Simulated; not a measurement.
All numbers below come from an electronic-structure code, DFT PBE, scalar-relativistic, plane waves, PAW. Settings: cutoff 420 eV, Γ-centred meshes spaced at most about 0.3 Å⁻¹, and about 0.25 Å⁻¹ or finer for metals (2π included), Gaussian smearing. Collinear spin in cells that started with moments and kept them past the coarse steps, no spin elsewhere.

Temperature and zero-point effects are left out.

Compare these two cells of La₂NbO₃, each relaxed at this level.

A. (no spin) Space group P-4m2 (No. 115), tetragonal, a = 3.282 Å, c = 9.372 Å. La has 4 O at 2.42 Å, 1 O at 2.56 Å, 4 La at 3.28 Å, 2 Nb at 3.48 Å and 2 O at 3.48 Å; Nb has 4 O at 2.32 Å, 4 Nb at 3.28 Å and 4 La at 3.48 Å; O on a site of symmetry -4m2 is surrounded by 4 Nb at 2.32 Å; around O on a site of symmetry 2mm lie 4 La at 2.42 Å and 1 La at 2.56 Å.

B. (site moments Nb 2.8 μB) Space group P6/mmm (No. 191), hexagonal, a = 6.440 Å, c = 3.252 Å. La is surrounded by 6 O at 2.47 Å, 2 La at 3.25 Å, 3 La at 3.72 Å and 3 Nb at 3.72 Å; Nb is surrounded by 2 Nb at 3.25 Å, 12 O at 3.61 Å and 6 La at 3.72 Å; O is surrounded by 4 La at 2.47 Å, 6 O at 3.22–3.25 Å and 4 Nb at 3.61 Å.

Task: Which form is favoured at zero pressure, and by what margin per atom?

Result: A is lower, by 287 meV/atom. A has space group P-4m2 (No. 115), 16.8 Å³/atom and no gap on its mesh; B has space group P6/mmm (No. 191), 19.5 Å³/atom and no gap. Counting O atoms around La and Nb (those within 1.25 times the shortest such distance or 1.15 times the sum of covalent radii; the shortest distance is added where it exceeds 1.18 times the sum of covalent radii), A has La 5, Nb 4 and B has La 6, Nb 12 from 3.6 Å. Their magnetic states differ too. The denser one is the lower, and pressure would at first widen the difference. Both come from invented guesses.

In P-4m2 an odd number of electrons in the primitive cell allows no gap without spin; a larger cell or a magnetic state could open one. A magnetic state wasn't ruled out in cells without spin, among them P-4m2. The magnetic state reached may not be the lowest. Cells relaxed within their symmetry can be saddle points. Some structure types and database cells were kept out of the candidates from the start, so a known form may be missing.

Run times: of two of the runs behind this (PBE cell relaxation; inputs of 6 atoms), the shorter took 1.9 min of wall time and the longer 4 min, on one thread of Arm Neoverse V2. Launch command: `dft run input.yaml --threads 1 --pin off --max-ram 2560MiB --backend cpu --events-out ev --progress --plain --runs-dir out`. The hosts were shared, and the program was a development build.
